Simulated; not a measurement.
# H started in the widest void in rocksalt MgO, 65 atoms, charge +1

All numbers come from an electronic-structure code (PAW, plane waves, no spin–orbit coupling) at the single k point (¼, ¼, ¼) without its symmetry partners. The atoms were relaxed with PBEsol in a fixed cell; other functionals are single points on those atoms unless said otherwise. The valence top and gap of the host come from its small cell on a dense mesh, with the band extrema sought between the mesh points, lined up by the mean potential, PBEsol gap 4.62 eV, HSE06 gap 6.46 eV. The charge correction uses an assumed dielectric constant of 9.8.

Relaxed structure:

```cif
data_structure
_symmetry_space_group_name_H-M 'P 1'
_symmetry_Int_Tables_number 1
_cell_length_a 8.4288
_cell_length_b 8.4288
_cell_length_c 8.4288
_cell_angle_alpha 90.000
_cell_angle_beta 90.000
_cell_angle_gamma 90.000
_cell_volume 598.82
loop_
_atom_site_label
_atom_site_type_symbol
_atom_site_fract_x
_atom_site_fract_y
_atom_site_fract_z
_atom_site_occupancy
O1 O 0.25079 0.99918 0.99956 1
O2 O 0.25080 0.99427 0.49920 1
O3 O 0.25081 0.49882 0.99467 1
O4 O 0.25209 0.49761 0.49796 1
O5 O 0.75053 0.99913 0.99951 1
O6 O 0.75048 0.99916 0.49923 1
O7 O 0.75049 0.49885 0.99953 1
O8 O 0.75525 0.49882 0.49920 1
O9 O 0.00115 0.24919 0.99948 1
O10 O 0.00154 0.24785 0.49965 1
O11 O 0.00140 0.74825 0.99832 1
O12 O 0.00374 0.74588 0.49829 1
O13 O 0.49964 0.24998 0.00012 1
O14 O 0.49540 0.25418 0.49991 1
O15 O 0.50046 0.74853 0.99944 1
O16 O 0.50177 0.74812 0.49963 1
O17 O 0.00115 0.99909 0.24957 1
O18 O 0.00140 0.99794 0.74862 1
O19 O 0.00154 0.49926 0.24824 1
O20 O 0.00374 0.49790 0.74627 1
O21 O 0.49964 0.99974 0.25037 1
O22 O 0.50046 0.99907 0.74890 1
O23 O 0.49543 0.49954 0.25455 1
O24 O 0.50176 0.49926 0.74849 1
O25 O 0.25020 0.25437 0.25476 1
O26 O 0.25037 0.24783 0.74852 1
O27 O 0.25037 0.74814 0.24821 1
O28 O 0.25173 0.74587 0.74625 1
O29 O 0.74993 0.24999 0.25038 1
O30 O 0.75056 0.24918 0.74890 1
O31 O 0.75057 0.74853 0.24957 1
O32 O 0.75169 0.74824 0.74862 1
Mg1 Mg 0.99987 0.99871 0.99909 1
Mg2 Mg 0.99833 0.99611 0.49908 1
Mg3 Mg 0.99834 0.49870 0.99650 1
Mg4 Mg 0.99524 0.49708 0.49746 1
Mg5 Mg 0.50144 0.99948 0.99985 1
Mg6 Mg 0.50259 0.99817 0.49945 1
Mg7 Mg 0.50259 0.49907 0.99855 1
Mg8 Mg 0.52194 0.50548 0.50584 1
Mg9 Mg 0.25059 0.24707 0.99855 1
Mg10 Mg 0.24410 0.22737 0.50601 1
Mg11 Mg 0.25094 0.75129 0.99651 1
Mg12 Mg 0.25256 0.75437 0.49744 1
Mg13 Mg 0.75017 0.24822 0.99986 1
Mg14 Mg 0.75144 0.24707 0.49945 1
Mg15 Mg 0.75094 0.74977 0.99909 1
Mg16 Mg 0.75346 0.75125 0.49909 1
Mg17 Mg 0.25059 0.99816 0.24745 1
Mg18 Mg 0.25094 0.99612 0.75168 1
Mg19 Mg 0.24412 0.50562 0.22781 1
Mg20 Mg 0.25256 0.49706 0.75476 1
Mg21 Mg 0.75017 0.99948 0.24860 1
Mg22 Mg 0.75093 0.99871 0.75015 1
Mg23 Mg 0.75145 0.49907 0.24744 1
Mg24 Mg 0.75346 0.49871 0.75163 1
Mg25 Mg 0.00016 0.24869 0.24907 1
Mg26 Mg 0.99977 0.24764 0.75024 1
Mg27 Mg 0.99977 0.74985 0.24801 1
Mg28 Mg 0.00142 0.74820 0.74858 1
Mg29 Mg 0.49973 0.24995 0.25032 1
Mg30 Mg 0.50097 0.24867 0.74986 1
Mg31 Mg 0.50098 0.74949 0.24904 1
Mg32 Mg 0.50202 0.74985 0.75022 1
H1 H 0.31942 0.42936 0.42986 1
```

Chemical potentials μ are those of reference phases of the elements at zero temperature by the same functional (the usual solids, diamond for C, grey Sn, and the molecules H2, N2, O2, F2, Cl2, Br2 and S8).

| functional | E(defect) − E(host) − Σ nμ + q·E_VBM (eV) | monopole (eV) | alignment (eV) | formation energy at E_F = VBM (eV) | moment (μB) | wall time, shared host |
| --- | --- | --- | --- | --- | --- | --- |
| PBEsol | -0.77 | 0.25 | 0.01 | -0.51 | 0 (no spin) | 16 s on NVIDIA H100 (relaxation) |

(1) Estimate the formation energy and moment that HSE06 gives on these atoms.

(2) How does the monopole term follow by hand for this cubic cell?

HSE06 one-electron levels near the gap (the ten most localised at most), from the host's valence top, not corrected for the charge's images:

```
level (eV)  spin  filling  atoms sharing it  element of the atom with most weight
     -0.11  both     2.00              33.2                                spread
     -0.09  both     2.00              33.8                                spread
```

All elements are taken at their own reference at once; growth conditions shift these energies, within the limits that competing phases set.

One k point and a cell of this size can leave errors of several tenths of an eV in such numbers.

Answers

(1) -1.43 eV at E_F = VBM (-1.69 eV before the monopole term 0.25 eV and the alignment 0.01 eV), moment 0 (no spin).

(2) q²·α·e²/(4πε₀)/(2εL) with the Madelung constant α = 2.837 and e²/4πε₀ = 14.40 eV·Å: 1 × 2.837 × 14.40 / (2 × 9.8 × 8.429) = 0.25 eV.
